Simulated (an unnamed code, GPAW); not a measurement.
**Geometry or basis: what sets the conductance of a Li chain with two Ti atoms in line**

Aim: the conductance of a Li chain with two Ti atoms in line after relaxation, and whether geometry, basis or functional moves it most.

Program: GPAW 26.7.0 and the unnamed code. Level of theory: unnamed-code plane waves; relaxation of the junction with the lead ends held; PAW set soft_1, in the first sound run; inputs show where later runs differ. Results are calculated unless marked as measured.

### Step 1. Starting point

The cell holds 14 atoms: 12 Li and 2 Ti. Cell: a = 9.000 Å, b = 9.000 Å, c = 39.899 Å, α = 90.0°, β = 90.0°, γ = 90.0°. Regions: left lead, 6 atoms (6 Li); channel, 2 atoms (2 Ti); right lead, 6 atoms (6 Li). Vacuum lies along a and b. The structure is stacked along c, and the current runs across the ab planes.

### Step 2. Relaxing the atoms

Transmission follows bond lengths closely, so the atoms between the held lead ends are relaxed first, from a slightly shaken start that lets symmetry break.

input.yaml

```yaml
crystal:
  lattice:
    - [9.0, 0.0, 0.0]
    - [0.0, 9.0, 0.0]
    - [0.0, 0.0, 39.8992]
  atoms:
    - { symbol: Li, position: [0.5, 0.5, 0.0369681598] }
    - { symbol: Li, position: [0.5, 0.5, 0.1109044793] }
    - { symbol: Li, position: [0.5, 0.5, 0.1848407988] }
    - { symbol: Li, position: [0.5, 0.5, 0.2587771183] }
    - { symbol: Li, position: [0.5023183992, 0.4967350861, 0.3315303387] }
    - { symbol: Li, position: [0.4902500981, 0.4988225595, 0.4075878261] }
    - { symbol: Ti, position: [0.5001102421, 0.5017061468, 0.4719467344] }
    - { symbol: Ti, position: [0.4970595138, 0.5088409557, 0.5281632903] }
    - { symbol: Li, position: [0.5012451769, 0.5091319361, 0.5932643368] }
    - { symbol: Li, position: [0.5003809817, 0.4982937349, 0.6675380909] }
    - { symbol: Li, position: [0.5, 0.5, 0.7412228817] }
    - { symbol: Li, position: [0.5, 0.5, 0.8151592012] }
    - { symbol: Li, position: [0.5, 0.5, 0.8890955207] }
    - { symbol: Li, position: [0.5, 0.5, 0.9630318402] }
kpoints:
  mp_grid: { grid: [1, 1, 2] }
hamiltonian:
  xc: pbe
  pseudopotentials: { kind: paw, paw: { folder: soft_1 } }
scf:
  occupations: { method: fermi_dirac, width: 0.1 }
relax:
  f_tol: 0.03
  max_steps: 80
  constraints: [{ sites: [0, 1, 2, 3, 10, 11, 12, 13] }]
```

On the command line:

```bash
$ dft run input.yaml --threads 4 --pin off --max-ram 8192MiB --backend cpu --events-out ev --progress --plain --runs-dir out
```

Numbers of over 12 decimals in the logs are rounded to 6 here.

The log of the run:

```text
Engine: dft, x86_64-unknown-linux-gnu
Pseudopotentials: kind: paw
Pseudopotential: Li, paw, valence charge 3, recommended cutoff 420 eV (normal), soft_1/Li.paw
Pseudopotential: Ti, paw, valence charge 12, recommended cutoff 420 eV (normal), soft_1/Ti.paw
Functional definition: PBE
  parameter kappa = 0.804
  parameter beta = 0.066725
  exchange = pbe_x(kappa = kappa, mu = beta*pi^2/3)
  correlation = pbe_c(beta = beta)
Crystal: 14 atoms, lattice volume = 3231.835 Å³
Basis set: ecut = 420 eV, 63033 PW (Γ), exchange–correlation on 128×128×540 points (8 copies of the dense FFT grid, shifted against one another)
Bands: 44, of which v1, the nominal top of the filled ones, is band 30 counted from 1 (29 counted from 0)
Symmetry: 1 space group operations
Space group: P1 (ITA 1), of the structure as read, at distance tolerance 1.5e-4 Å
k-points: 2
Non-local potential: Li, projectors of the file, l = 0: 3, l = 1: 2, l = 2: 1
Non-local potential: Ti, projectors of the file, l = 0: 3, l = 1: 2, l = 2: 3, l = 3: 1
PAW form: soft (Blöchl's): semilocal exchange-correlation on the pseudo side does not see the compensation charge
PAW one-centre angular grid: Li, 110 points (default); XC on 96 Gauss nodes
PAW one-centre angular grid: Ti, 590 points (default); XC on 64 Gauss nodes
Initial density: superposition of atomic densities (neutral atoms: chi_scale 0, normalization atom)
Initial wavefunctions: pseudopotential atomic-orbital guess
Functional: x = pbe(κ = 0.804, μ = 0.219515), c = pbe(β = 0.066725)
SCF iter   1: F=—  HF=-7447.134193 eV  |F-HF|=—  |Δ(HF+E_count)|=         —  Δρ=5.68e-2  dr2=6.90e2  ethr=3.10e-3  ⟨swp⟩=10.5  Hψ=459  notcnv=0
preconditioner: auto → LDOS  [metal: Δε(μ)=0.170 eV  Ē_g=2.133 eV  σ=0.100 eV  W_gap=0.39  n_scr=132 (ndim 8)  ℏωp=2.9 eV  f_vac=0.543  D(μ)=28.06/eV (n_scr^D=102)  β→1.0]
SCF iter   2: F=—  HF=-7438.628021 eV  |F-HF|=—  |Δ(HF+E_count)|=    8.51e0  Δρ=1.98e-2  dr2=2.15e1  ethr=3.10e-3  ⟨swp⟩=11.5  Hψ=328  notcnv=0
SCF iter   3: F=—  HF=-7435.593237 eV  |F-HF|=—  |Δ(HF+E_count)|=    3.03e0  Δρ=5.26e-3  dr2=1.54e0  ethr=3.10e-3  ⟨swp⟩=7.0  Hψ=261  notcnv=0  defer=3
SCF iter   4: F=—  HF=-7435.628497 eV  |F-HF|=—  |Δ(HF+E_count)|=   3.53e-2  Δρ=2.12e-3  dr2=3.85e-1  ethr=2.57e-3  ⟨swp⟩=3.0  Hψ=128  notcnv=0
SCF iter   5: F=—  HF=-7435.617190 eV  |F-HF|=—  |Δ(HF+E_count)|=   1.13e-2  Δρ=8.52e-4  dr2=1.85e-1  ethr=6.41e-4  ⟨swp⟩=3.5  Hψ=143  notcnv=0
SCF iter   6: F=—  HF=-7435.618722 eV  |F-HF|=—  |Δ(HF+E_count)|=   1.53e-3  Δρ=7.25e-4  dr2=6.22e-2  ethr=3.09e-4  ⟨swp⟩=2.0  Hψ=100  notcnv=0
SCF iter   7: F=—  HF=-7435.617852 eV  |F-HF|=—  |Δ(HF+E_count)|=   8.70e-4  Δρ=3.66e-4  dr2=9.68e-3  ethr=1.04e-4  ⟨swp⟩=1.0  Hψ=88  notcnv=0
SCF iter   8: F=—  HF=-7435.617948 eV  |F-HF|=—  |Δ(HF+E_count)|=   9.63e-5  Δρ=2.33e-4  dr2=8.36e-3  ethr=1.61e-5  ⟨swp⟩=2.0  Hψ=91  notcnv=0
SCF iter   9: F=—  HF=-7435.617855 eV  |F-HF|=—  |Δ(HF+E_count)|=   9.34e-5  Δρ=8.18e-5  dr2=6.71e-4  ethr=1.39e-5  ⟨swp⟩=1.0  Hψ=88  notcnv=0
SCF iter  10: F=—  HF=-7435.617902 eV  |F-HF|=—  |Δ(HF+E_count)|=   4.67e-5  Δρ=1.87e-5  dr2=2.66e-5  ethr=1.12e-6  ⟨swp⟩=1.5  Hψ=91  notcnv=0
SCF iter  11: F=-7435.617911 eV  HF=-7435.617916 eV  |F-HF|=4.54e-6  |Δ(HF+E_count)|=   1.45e-5  Δρ=1.54e-5  dr2=1.09e-5  ethr=3.75e-8  ⟨swp⟩=6.0  Hψ=279  notcnv=0
SCF 1 converged in 11 iterations: F = -7435.617911 eV  dr2 = 1.09e-5
  greatest PAW one-centre occupation: 1.000 electrons in one spin orbital (limit 2), on the Li atom at site 5 (counted from 0), in its partial waves of l = 0
relax step   1: F+E_penalty+E_count = -7435.61791150 eV  Δ(F+E_penalty+E_count) = +0.000e0 eV  max|allowed force component| = 3.660e0 eV/Å  Δτ_max = 0.0000 Å  (11 SCF iters, dr2 threshold 2.25e-5 eV, accepted)
Initial density: handed on by an earlier stage of this run
Initial wavefunctions: those handed on with the density
SCF iter   1: F=—  HF=-7436.638021 eV  |F-HF|=—  |Δ(HF+E_count)|=         —  Δρ=8.29e-3  dr2=9.79e0  ethr=3.10e-3  ⟨swp⟩=8.5  Hψ=228  notcnv=0  defer=1
preconditioner: auto → LDOS  [metal: Δε(μ)=0.183 eV  Ē_g=1.603 eV  σ=0.100 eV  W_gap=0.43  n_scr=132 (ndim 8)  ℏωp=2.9 eV  f_vac=0.597  D(μ)=18.14/eV (n_scr^D=60)  β→1.0]
SCF iter   2: F=—  HF=-7436.457492 eV  |F-HF|=—  |Δ(HF+E_count)|=   1.81e-1  Δρ=5.62e-3  dr2=1.20e0  ethr=3.10e-3  ⟨swp⟩=4.0  Hψ=147  notcnv=0
SCF iter   3: F=—  HF=-7436.335589 eV  |F-HF|=—  |Δ(HF+E_count)|=   1.22e-1  Δρ=8.41e-4  dr2=2.57e-2  ethr=2.00e-3  ⟨swp⟩=3.0  Hψ=125  notcnv=0
SCF iter   4: F=—  HF=-7436.343692 eV  |F-HF|=—  |Δ(HF+E_count)|=   8.10e-3  Δρ=3.31e-4  dr2=1.73e-2  ethr=4.28e-5  ⟨swp⟩=2.0  Hψ=116  notcnv=0
SCF iter   5: F=—  HF=-7436.344980 eV  |F-HF|=—  |Δ(HF+E_count)|=   1.29e-3  Δρ=1.23e-4  dr2=2.79e-3  ethr=2.88e-5  ⟨swp⟩=1.0  Hψ=88  notcnv=0
SCF iter   6: F=—  HF=-7436.345259 eV  |F-HF|=—  |Δ(HF+E_count)|=   2.79e-4  Δρ=4.73e-5  dr2=1.01e-4  ethr=4.65e-6  ⟨swp⟩=1.0  Hψ=88  notcnv=0
SCF iter   7: F=-7436.345302 eV  HF=-7436.345303 eV  |F-HF|=9.05e-7  |Δ(HF+E_count)|=   4.39e-5  Δρ=1.37e-5  dr2=9.90e-6  ethr=1.67e-7  ⟨swp⟩=3.5  Hψ=330  notcnv=0
SCF 2 converged in 7 iterations: F = -7436.345302 eV  dr2 = 9.90e-6
relax step   2: F+E_penalty+E_count = -7436.34530216 eV  Δ(F+E_penalty+E_count) = -7.274e-1 eV  max|allowed force component| = 2.455e0 eV/Å  Δτ_max = 0.1945 Å  (7 SCF iters, dr2 threshold 1.00e-4 eV, accepted)
SCF iter   1: F=—  HF=-7436.715557 eV  |F-HF|=—  |Δ(HF+E_count)|=         —  Δρ=6.33e-3  dr2=6.13e0  ethr=3.10e-3  ⟨swp⟩=5.5  Hψ=215  notcnv=0  defer=1
preconditioner: auto → LDOS  [metal: Δε(μ)=0.186 eV  Ē_g=1.653 eV  σ=0.100 eV  W_gap=0.43  n_scr=132 (ndim 8)  ℏωp=2.9 eV  f_vac=0.597  D(μ)=17.47/eV (n_scr^D=52)  β→1.0]
SCF iter   2: F=—  HF=-7436.580036 eV  |F-HF|=—  |Δ(HF+E_count)|=   1.36e-1  Δρ=2.72e-3  dr2=1.49e-1  ethr=3.10e-3  ⟨swp⟩=5.0  Hψ=123  notcnv=0  defer=2
SCF iter   3: F=—  HF=-7436.560793 eV  |F-HF|=—  |Δ(HF+E_count)|=   1.92e-2  Δρ=6.13e-4  dr2=1.47e-2  ethr=2.48e-4  ⟨swp⟩=6.0  Hψ=252  notcnv=0  defer=1
SCF iter   4: F=—  HF=-7436.562413 eV  |F-HF|=—  |Δ(HF+E_count)|=   1.62e-3  Δρ=2.20e-4  dr2=6.07e-3  ethr=2.45e-5  ⟨swp⟩=1.0  Hψ=104  notcnv=0
SCF iter   5: F=—  HF=-7436.563289 eV  |F-HF|=—  |Δ(HF+E_count)|=   8.76e-4  Δρ=8.49e-5  dr2=3.17e-4  ethr=1.01e-5  ⟨swp⟩=2.0  Hψ=99  notcnv=0
SCF iter   6: F=-7436.563358 eV  HF=-7436.563366 eV  |F-HF|=7.77e-6  |Δ(HF+E_count)|=   7.69e-5  Δρ=3.45e-5  dr2=5.02e-5  ethr=1.67e-7  ⟨swp⟩=4.5  Hψ=332  notcnv=0
SCF 3 converged in 6 iterations: F = -7436.563358 eV  dr2 = 5.02e-5
relax step   3: F+E_penalty+E_count = -7436.56335779 eV  Δ(F+E_penalty+E_count) = -2.181e-1 eV  max|allowed force component| = 1.500e0 eV/Å  Δτ_max = 0.2000 Å  (6 SCF iters, dr2 threshold 1.00e-4 eV, accepted)
[...]
relax step   4: F+E_penalty+E_count = -7436.64420271 eV  Δ(F+E_penalty+E_count) = -8.084e-2 eV  max|allowed force component| = 1.352e0 eV/Å  Δτ_max = 0.1991 Å  (8 SCF iters, dr2 threshold 1.00e-4 eV, accepted)
[...]
relax step   5: F+E_penalty+E_count = -7436.72827318 eV  Δ(F+E_penalty+E_count) = -8.407e-2 eV  max|allowed force component| = 1.730e-1 eV/Å  Δτ_max = 0.1908 Å  (7 SCF iters, dr2 threshold 1.00e-4 eV, accepted)
[...]
relax step   6: F+E_penalty+E_count = -7436.77887211 eV  Δ(F+E_penalty+E_count) = -5.060e-2 eV  max|allowed force component| = 6.490e-2 eV/Å  Δτ_max = 0.1951 Å  (7 SCF iters, dr2 threshold 1.87e-6 eV, accepted)
[...]
relax step   7: F+E_penalty+E_count = -7436.80530769 eV  Δ(F+E_penalty+E_count) = -2.644e-2 eV  max|allowed force component| = 2.796e-2 eV/Å  Δτ_max = 0.2000 Å  (9 SCF iters, accepted)
[...]
relax step   8: F+E_penalty+E_count = -7436.80994540 eV  Δ(F+E_penalty+E_count) = -4.638e-3 eV  max|allowed force component| = 1.202e-2 eV/Å  Δτ_max = 0.1663 Å  (9 SCF iters, accepted)
[...]
relax step   9: F+E_penalty+E_count = -7436.81086657 eV  Δ(F+E_penalty+E_count) = -9.212e-4 eV  max|allowed force component| = 5.481e-3 eV/Å  Δτ_max = 0.0403 Å  (9 SCF iters, accepted)
SCF iter   1: F=—  HF=-7436.830346 eV  |F-HF|=—  |Δ(HF+E_count)|=         —  Δρ=1.61e-3  dr2=1.09e-1  ethr=1.85e-3  ⟨swp⟩=4.0  Hψ=193  notcnv=0
preconditioner: auto → LDOS  [metal: Δε(μ)=0.176 eV  Ē_g=1.656 eV  σ=0.100 eV  W_gap=0.36  n_scr=132 (ndim 8)  ℏωp=2.9 eV  f_vac=0.587  D(μ)=13.07/eV (n_scr^D=38)  β→1.0]
SCF iter   2: F=—  HF=-7436.833832 eV  |F-HF|=—  |Δ(HF+E_count)|=   3.49e-3  Δρ=1.42e-3  dr2=9.69e-2  ethr=1.82e-4  ⟨swp⟩=3.0  Hψ=188  notcnv=0
SCF iter   3: F=—  HF=-7436.812208 eV  |F-HF|=—  |Δ(HF+E_count)|=   2.16e-2  Δρ=3.38e-4  dr2=5.80e-3  ethr=1.61e-4  ⟨swp⟩=2.0  Hψ=129  notcnv=0
SCF iter   4: F=—  HF=-7436.812006 eV  |F-HF|=—  |Δ(HF+E_count)|=   2.02e-4  Δρ=1.47e-4  dr2=1.19e-3  ethr=9.66e-6  ⟨swp⟩=2.0  Hψ=142  notcnv=0
SCF iter   5: F=—  HF=-7436.812147 eV  |F-HF|=—  |Δ(HF+E_count)|=   1.41e-4  Δρ=6.48e-5  dr2=2.63e-4  ethr=1.99e-6  ⟨swp⟩=2.0  Hψ=114  notcnv=0
SCF iter   6: F=—  HF=-7436.812159 eV  |F-HF|=—  |Δ(HF+E_count)|=   1.11e-5  Δρ=3.44e-5  dr2=8.82e-5  ethr=4.38e-7  ⟨swp⟩=2.0  Hψ=91  notcnv=0
SCF iter   7: F=—  HF=-7436.812347 eV  |F-HF|=—  |Δ(HF+E_count)|=   1.89e-4  Δρ=8.20e-6  dr2=2.13e-6  ethr=1.47e-7  ⟨swp⟩=2.0  Hψ=114  notcnv=0
SCF iter   8: F=—  HF=-7436.812348 eV  |F-HF|=—  |Δ(HF+E_count)|=   8.12e-7  Δρ=4.21e-6  dr2=1.18e-6  ethr=3.55e-9  ⟨swp⟩=2.5  Hψ=158  notcnv=0
SCF iter   9: F=-7436.812348 eV  HF=-7436.812348 eV  |F-HF|=3.65e-9  |Δ(HF+E_count)|=   1.39e-7  Δρ=1.67e-6  dr2=8.40e-8  ethr=1.67e-10  ⟨swp⟩=5.0  Hψ=319  notcnv=0
SCF 10 converged in 9 iterations: F = -7436.812348 eV  dr2 = 8.40e-8
relax step  10: F+E_penalty+E_count = -7436.81234827 eV  Δ(F+E_penalty+E_count) = -1.482e-3 eV  max|allowed force component| = 1.125e-2 eV/Å  Δτ_max = 0.1147 Å  (9 SCF iters, accepted)
SCF converged after 9 iterations
Free energy (F): -7436.812348 eV
Harris-Foulkes:  -7436.812348 eV  (|F-HF|=3.65e-9)
Internal energy: -7436.365965 eV  (E = F + TS)
E sigma→0 (E₀):  -7436.589157 eV
Entropy (-TS):   -0.446383 eV (-31.885 meV/atom)
Fermi energy:    -2.675246 eV
--- Per-component energies (eV) ---
  E_band       = -1940.170807
  E_kinetic    = 741.698376
  E_local      = -10495.003660  (includes V_loc(G=0)·N_el)
  E_nonlocal   = -108.270980
  E_hartree    = 4436.705776
  E_xc         = -309.465302
  E_vxc        = -389.406980  (∫ρ·V_xc dr)
  E_paw        = -2377.581733  (= ΣΔE_a)
  E_vpaw       = -562.603572  (= ΣTr[D̂ρ^β])
  E_aug_tail   = 0.002928  (compensation charges beyond the density's cutoff)
  E_ewald      = 675.548630
  E_smearing   = -0.446383  (= −TS)
  E_closure    = -0.000000  (closes the sum)
  Σ components = -7436.812348   (vs F -7436.812348, Δ=0.00e0)
--- Forces (eV/Å), atoms counted from 1 ---
  atom   1  Li    -0.00001517    -0.00006836     0.00043303
  atom   2  Li    -0.00418707     0.00028211    -0.00033757
  atom   3  Li     0.02634551    -0.00138060     0.00440216
  atom   4  Li    -0.02955721    -0.00076427     0.19274702
  atom   5  Li     0.00515052     0.00165253    -0.00384652
  atom   6  Li    -0.00191930    -0.00107105     0.00139422
  atom   7  Ti     0.00181275     0.00025609     0.01101813
  atom   8  Ti    -0.00055700    -0.00183237    -0.01124910
  atom   9  Li     0.00279917     0.00050813    -0.00405839
  atom  10  Li    -0.00504193    -0.00329933     0.00433103
  atom  11  Li     0.01409185     0.02445962    -0.19028703
  atom  12  Li    -0.01026672    -0.02282336    -0.00450409
  atom  13  Li     0.00152911     0.00362995     0.00050126
  atom  14  Li     0.00007564    -0.00001426    -0.00046563
  max |Σ_I F_I| component: 4.65e-4 eV/Å
--- Relaxed structure (10 steps of the walk, 10 accepted, 0 SCFs on fresh bases) ---
  F+E_penalty+E_count = -7436.81234827 eV   max|allowed force component| = 1.125e-2 eV/Å
  atoms:
    - { symbol: Li, position: [0.5, 0.5, 0.0369681598] }
    - { symbol: Li, position: [0.5, 0.5, 0.1109044793] }
    - { symbol: Li, position: [0.5, 0.5, 0.184841] }
    - { symbol: Li, position: [0.5, 0.5, 0.2587771183] }
    - { symbol: Li, position: [0.634970, 0.491621, 0.331202] }
    - { symbol: Li, position: [0.447154, 0.492676, 0.398052] }
    - { symbol: Ti, position: [0.491877, 0.500999, 0.475248] }
    - { symbol: Ti, position: [0.504183, 0.508728, 0.522401] }
    - { symbol: Li, position: [0.531498, 0.544043, 0.599639] }
    - { symbol: Li, position: [0.449551, 0.382647, 0.667870] }
    - { symbol: Li, position: [0.5, 0.5, 0.7412228817] }
    - { symbol: Li, position: [0.5, 0.5, 0.8151592012] }
    - { symbol: Li, position: [0.5, 0.5, 0.8890955207] }
    - { symbol: Li, position: [0.5, 0.5, 0.9630318402] }
```

Run time: 46 s. Hardware: 4 threads of Intel Xeon Platinum 8488C (Sapphire Rapids), shared host; peak memory 2.7 GiB; 2.9 min of CPU time.

Relaxation path:

| step | energy less that of the first step (eV) | largest force component (eV/Å) |
| --- | --- | --- |
| 1 | 0.0000 | 3.6602 |
| 2 | -0.7274 | 2.4554 |
| 3 | -0.9454 | 1.5005 |
| 4 | -1.0263 | 1.3519 |
| 5 | -1.1104 | 0.1730 |
| 6 | -1.1610 | 0.0649 |
| 7 | -1.1874 | 0.0280 |
| 8 | -1.1920 | 0.0120 |
| 9 | -1.1930 | 0.0055 |
| 10 | -1.1944 | 0.0112 |

The atoms that moved most (Å):

| atom | dx | dy | dz | length |
| --- | --- | --- | --- | --- |
| Li5 | 1.194 | -0.046 | -0.013 | 1.195 |
| Li10 | -0.457 | -1.041 | 0.013 | 1.137 |
| Li6 | -0.388 | -0.055 | -0.380 | 0.546 |
| Li9 | 0.272 | 0.314 | 0.254 | 0.487 |
| Ti8 | 0.064 | -0.001 | -0.230 | 0.239 |
| Ti7 | -0.074 | -0.006 | 0.132 | 0.151 |

This step gave:

* free energy: -7436.8123 eV
* smearing term TS: 0.4464 eV
* symmetry operations: 1

The relaxation lowered the energy of the cell by 1.19 eV.

[end of part 1 of 4]

[Logs are printed without paths, hosts, clocks, repeated set-up lines and the standing remarks that a program may print on its own settings, such as how far it seeks lower states.]

[Hosts, paths, dates, database ids (printed as entryN), source tags and the programs' standing remarks are cut or masked in the printed files.]
